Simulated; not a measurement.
Theory: DFT PBE, scalar-relativistic, plane waves, PAW. Settings: cutoff 420 eV, Γ-centred meshes spaced at most about 0.3 Å⁻¹ (2π included), Gaussian smearing. No spin polarisation.

Temperature and zero-point effects are left out.

Two relaxed structures of HfMg2O4:

A. Space group Imma (No. 74), orthorhombic, a = 6.102 Å, b = 6.314 Å, c = 8.750 Å. Mg on a site of symmetry mm2 is surrounded by 4 O at 2.02–2.04 Å; Mg on a site of symmetry 2/m has 6 O at 2.12–2.16 Å, 2 Mg at 3.05 Å and 4 Hf at 3.10 Å; Hf is surrounded by 6 O at 2.07–2.12 Å, 4 Mg at 3.10 Å and 2 Hf at 3.16 Å; around O on its first site lie 1 Mg at 2.04 Å, 2 Hf at 2.12 Å and 1 Mg at 2.16 Å; O on its second site is surrounded by 3 Mg at 2.02–2.12 Å and 1 Hf at 2.07 Å.

B. Space group Cmcm (No. 63), orthorhombic, a = 2.964 Å, b = 9.926 Å, c = 9.916 Å. Mg is surrounded by 4 O at 2.04–2.08 Å, 2 O at 2.20 Å, 3 Mg at 2.82–2.96 Å, 1 Hf at 3.12 Å, 2 Mg at 3.15 Å and 4 Hf at 3.39–3.46 Å; around Hf lie 6 O at 2.09–2.19 Å, 2 O at 2.75 Å, 2 Hf at 2.96 Å, 2 Mg at 3.12 Å and 8 Mg at 3.39–3.46 Å; O on a site of symmetry m2m has 2 Mg at 2.07 Å and 2 Hf at 2.09 Å; O on a site of symmetry m has 3 Mg at 2.08–2.20 Å and 2 Hf at 2.19 Å; around O on a site of symmetry 2/m lie 4 Mg at 2.04 Å.

Question: Which would you expect to be lower, and how large is the difference?

Answer: A is lower, by 45 meV/atom. A has space group Imma (No. 74), 12.0 Å³/atom and a gap of 4.27 eV on its mesh; B has space group Cmcm (No. 63), 10.4 Å³/atom and a gap of 2.68 eV. Counting O atoms around Hf and Mg (those within 1.25 times the shortest such distance or 1.15 times the sum of covalent radii; a plus sign parts nearer from farther groups; a slash parts the counts of unlike sites), A has Hf 6, Mg 4/6 and B has Hf 6+2, Mg 6. The lower one is the more open, so pressure narrows the difference. Both come from invented guesses.

Spin–orbit coupling, which can matter for Hf, is left out. Kohn–Sham gaps at this level usually fall short of measured ones. Cells relaxed within their symmetry can be saddle points.
